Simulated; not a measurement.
**LuP (zincblende): gap against strain (uniaxial along z, other directions held)**

LuP (zincblende), relaxed with r2SCAN in a PAW code, then strained (uniaxial along z, other directions held; changes of length per length, axes as in the cell below) with the atoms relaxed again within the symmetry that is left. Space group F-43m (No. 216), cubic; a = 6.137 Å in the conventional setting, 28.90 Å³ an atom. Lu has 4 P at 2.66 Å; P has 4 Lu at 2.66 Å. No spin polarisation. The prototype was imposed, so other structures may be more stable.

```yaml
crystal:
  lattice:
    - [0.00000, 3.06875, 3.06875]
    - [3.06875, 0.00000, 3.06875]
    - [3.06875, 3.06875, 0.00000]
  atoms:
    - { symbol: Lu, position: [0.00000, 0.00000, 0.00000] }
    - { symbol: P, position: [0.25000, 0.25000, 0.25000] }
```

Gaps are the least over each mesh (PBE 8×8×8, r2SCAN 8×8×8, HSE06 6×6×6 when unstrained) and the special points, which keep their unstrained names; stress is the change from the unstrained cell, compression positive.

```tsv
strain (%)	gap, PBE (eV)	gap, r2SCAN (eV)	gap, HSE06 (eV)	edges, HSE06	stress along the strain, r2SCAN (GPa)	energy rise, r2SCAN (meV/atom)
-3.88	1.501	1.806	2.250	X	+2.73	9.6
0.0	1.677	1.984	2.436	X	0.00	0.0
+0.32	1.668	1.974	2.425	X	-0.23	0.1
+1.0	1.649	1.954	2.404	X	-0.72	0.7
+1.84	1.626	1.930	2.379	X	-1.32	2.2
```

Between zero and the nearest strains the slope of the HSE06 gap against strain is +0.048 eV per percent for negative and -0.031 for positive strain; it falls either way, as happens when edge states split or other valleys take over.

Spin-orbit coupling is left out.

The meshes of the hybrids are coarse, so their gaps aren't converged to the digits shown.

Wall time of the runs with 2 atoms in the input: PBE single point (5 runs), 1.9 to 5.1 s each; r2SCAN single point (5 runs), 4.5 to 12 s each; HSE06 single point (5 runs), 41 s to 1.7 min each. They ran on 2 to 4 threads of Arm Neoverse N1 (where recorded). This isn't a like-for-like benchmark. Some hosts were shared, so the times are rough. The program was a development build.
